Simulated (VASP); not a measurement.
# PbSe: vacuum levels of a slab or layer

PbSe, slab, 4 atoms in the cell. LDA; PAW potentials Pb_d, Se (LDA set).

Crystal: PbSe, Fm-3m; Vacuum (Å): 25; k-point spacing in the plane (1/Å): 0.12; Face: (1 1 1); Atomic planes: 4; Dipole correction: yes; Starting cell: bulk cell relaxed first with the same functional.

## Input

INCAR:
```
SYSTEM = PbSe
PREC = Accurate ; ENCUT = 430
EDIFF = 1E-7 ; ISMEAR = 0
SIGMA = 0.1 ; LREAL = .False.
LASPH = .True. ; ALGO = Normal
NELM = 150 ; LWAVE = .False.
LCHARG = .False. ; GGA = CA
KPAR = 4 ; LVHAR = .True.
LVACPOTAV = .True. ; LDIPOL = .True.
IDIPOL = 3 ; DIPOL = 0.5 0.5 0.5
AMIN = 0.01
```

KPOINTS:
```
Automatic mesh
0
Gamma
  15 15 1
  0 0 0
```

POSCAR:
```
PbSe
1.0
    4.2685427302      0.0000000000      0.0000000000
   -2.1342713650      3.6966664414      0.0000000000
    0.0000000000      0.0000000000     30.2278758160
Pb Se
2 2
Direct
    0.5000000000      0.2500000000      0.4711751946
    0.1666666666      0.5833333333      0.5864744160
    0.1666666667      0.5833333333      0.4135255840
    0.8333333333      0.9166666667      0.5288248054
```

Commands:
```
cat potpaw_LDA.64/Pb_d/POTCAR potpaw_LDA.64/Se/POTCAR > POTCAR
mpirun -np 4 vasp_std > vasp.out
```

## Result

- Ionisation potential, upper and lower face (eV): 3.52, 6.48
- Electron affinity, upper and lower face (eV): 3.20, 6.16
- Gap on the mesh (eV): 0.33

Ionisation potential: 3.52 eV on the upper face and 6.48 eV on the lower.

Electron affinity: 3.20 eV on the upper face and 6.16 eV on the lower.

Limits: The face is cut as in the bulk; no reconstruction is tried; spin-orbit coupling, left out here, moves the band edges of Pb compounds by some tenths of an eV; this is an ideal polar cut with unlike, charged faces; real surfaces reconstruct or end otherwise, and the potential drops across the slab, so its band edges belong to unlike faces; band edges are those on the mesh, and even and odd meshes hold different points.

VASP 6.6.1 took 292 s on 4 cores (Intel Xeon Platinum 8259CL @ 2.50GHz (Skylake/Cascade Lake)), a shared host.
